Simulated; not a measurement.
Input and steps of a relaxation of cell and atoms on CuI placed in the structure of InSe (space group No. 12) (r2SCAN+rVV10). The starting cell comes from a relaxation with PBEsol.

```yaml
crystal:
  lattice:
    - [3.5018598651, -2.0325253192, 0.3597837197]
    - [3.5018598651, 2.0325253192, 0.3597837197]
    - [-0.7410875577, 0.0, 7.2128619563]
  atoms:
    - { symbol: Cu, position: [0.3333741156, 0.3333741156, 0.9075399912] }
    - { symbol: Cu, position: [0.6666258844, 0.6666258844, 0.0924600088] }
    - { symbol: I, position: [0.3332874089, 0.3332874089, 0.2608930676] }
    - { symbol: I, position: [0.6667125911, 0.6667125911, 0.7391069324] }
kpoints:
  mp_grid: { grid: [6, 6, 4] }
hamiltonian:
  xc: r2scan
  dispersion: rvv10
scf:
  occupations: { method: fermi_dirac, width: 0.03 }
relax:
  f_tol: 0.01
  cell: {}
  max_steps: 120
```

The trajectory has 5 recorded frames, each with positions in Å and forces in eV/Å. The last, and any step after a large change of cell, is solved on a basis re-selected at its cell; pressure is positive in compression.

Step 1: energy 0.0 meV/atom from step 1, largest force component 0.220 eV/Å, pressure +1.07 GPa
```xyz
4
Lattice="3.5019 -2.0325 0.3598 3.5019 2.0325 0.3598 -0.7411 0.0000 7.2129" Properties=species:S:1:pos:R:3:forces:R:3 pbc="T T T"
Cu    1.6623    0.0000    6.7858    0.0004    0.0000   -0.0052
Cu    4.6003    0.0000    1.1466   -0.0004    0.0000    0.0052
I     2.1409    0.0000    2.1216   -0.0225    0.0000    0.2201
I     4.1217    0.0000    5.8108    0.0225    0.0000   -0.2201
```

Step 2: energy -2.0 meV/atom from step 1, largest force component 0.082 eV/Å, pressure -0.15 GPa
```xyz
4
Lattice="3.5264 -2.0468 0.3623 3.5264 2.0468 0.3623 -0.7353 0.0000 7.1562" Properties=species:S:1:pos:R:3:forces:R:3 pbc="T T T"
Cu    1.6842    0.0000    6.7335   -0.0022    0.0000    0.0198
Cu    4.6334    0.0000    1.1473    0.0022    0.0000   -0.0198
I     2.1549    0.0000    2.1473    0.0085    0.0000   -0.0818
I     4.1627    0.0000    5.7335   -0.0085    0.0000    0.0818
```

Step 3: energy -2.2 meV/atom from step 1, largest force component 0.005 eV/Å, pressure -0.04 GPa
```xyz
4
Lattice="3.5286 -2.0480 0.3625 3.5286 2.0480 0.3625 -0.7379 0.0000 7.1812" Properties=species:S:1:pos:R:3:forces:R:3 pbc="T T T"
Cu    1.6832    0.0000    6.7576   -0.0006    0.0000    0.0045
Cu    4.6362    0.0000    1.1486    0.0006    0.0000   -0.0045
I     2.1572    0.0000    2.1390    0.0005    0.0000   -0.0041
I     4.1622    0.0000    5.7672   -0.0005    0.0000    0.0041
```

Step 4: energy -2.2 meV/atom from step 1, largest force component 0.003 eV/Å, pressure +0.01 GPa
```xyz
4
Lattice="3.5289 -2.0482 0.3625 3.5289 2.0482 0.3625 -0.7365 0.0000 7.1680" Properties=species:S:1:pos:R:3:forces:R:3 pbc="T T T"
Cu    1.6845    0.0000    6.7447   -0.0001    0.0000    0.0003
Cu    4.6367    0.0000    1.1484    0.0001    0.0000   -0.0003
I     2.1577    0.0000    2.1376   -0.0003    0.0000    0.0034
I     4.1636    0.0000    5.7555    0.0003    0.0000   -0.0034
```

Step 5: energy -2.3 meV/atom from step 1, largest force component 0.003 eV/Å, pressure +0.01 GPa
```xyz
4
Lattice="3.5289 -2.0482 0.3625 3.5289 2.0482 0.3625 -0.7365 0.0000 7.1680" Properties=species:S:1:pos:R:3:forces:R:3 pbc="T T T"
Cu    1.6845    0.0000    6.7447   -0.0001    0.0000    0.0003
Cu    4.6367    0.0000    1.1484    0.0001    0.0000   -0.0003
I     2.1577    0.0000    2.1376   -0.0003    0.0000    0.0034
I     4.1636    0.0000    5.7555    0.0003    0.0000   -0.0034
```

In 4 steps the volume changed by +0.9 %; between the first SCF and the last, each on a basis chosen for its cell, the energy fell by 2.3 meV an atom. At the end: space group P-3m1 (No. 164), trigonal; a = 4.096 Å, c = 7.206 Å in the conventional setting, 26.18 Å³ an atom. Cu is surrounded by 4 I at 2.57–2.67 Å and 3 Cu at 2.72 Å; I is surrounded by 4 Cu at 2.57–2.67 Å.

Command: `dft run input.yaml --threads 2 --pin off --max-ram 2211MiB --backend cpu --events-out ev --progress --plain --runs-dir out`. It took 95 s on 2 threads of Arm Neoverse V1, on a shared host; peak host memory 0.87 GiB.

The structure was generated, not taken from experiment, and needn't be the ground state; spin polarisation is off.
